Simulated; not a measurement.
Single point with PBE, no spin polarisation. Cutoff 420 eV, PAW datasets, 5×4×3 (shifted by 0.5, 0.5, 0.5 steps) k mesh, fermi-dirac filling (width 0.1 eV).

Computed maps in the lattice plane spanned by a (left to right, 4.15 Å, 13 points from zero) and b (bottom to top, 5.87 Å, 18 points from zero), 67° apart, at height 0.779 along c. The fields are smooth PAW ones with compensation charges, not the true ones near nuclei.

Valence density. Digits on a logarithmic scale: 0 up to 0.03 e/Å³, each further digit a factor of 1.6, 9 from 1.3 e/Å³ up:
```
4445678876544
4445689997654
3345689999754
3334579999764
4333457999764
4333445677665
4555444556554
5788754444444
6999985433344
6999997433334
5899999633233
4699999643333
3479998643333
3346776543333
4334454433344
4444444433444
4444555444444
4445566655444
```

ELF. Ten even steps from '0' (0.01) to '9' (0.86):
```
4456544445654
3346541024553
2235430002454
2224542001455
2112454212455
2000255544565
1121015766763
2688611477751
3999982135531
4997897113320
2995499301320
0599899511331
1159999411453
4113675102566
6421111113577
7654332234567
6666677655566
5566765566555
```

Question: The cell is YAlGe. Which atoms lie within 0.2 Å of this plane, and where (fractions of a and b)?

Answer: Y at (0.27, 0.40), Ge at (0.57, 0.81). The whole cell:
```
CELL_PARAMETERS angstrom
4.15259 -0.06738 -0.08397
2.16313 -5.45156 -0.01464
0.11950 0.03019 -5.93573
ATOMIC_POSITIONS crystal
Y 0.27271 0.39724 0.77928
Y 0.69118 0.61888 0.24796
Ge 0.57444 0.81094 0.74760
Ge 0.36714 0.19291 0.26126
Al 0.98736 0.01385 0.00945
Al 0.03805 0.97204 0.49961
```

Origin: a known structure type with other elements, at an estimated volume, so it need not be a known compound. Caveats: the k mesh is coarse if the cell is a metal.

Run time: the run behind this (6 atoms in its input) took 87 s on one thread (processor not recorded). The program was a development build.
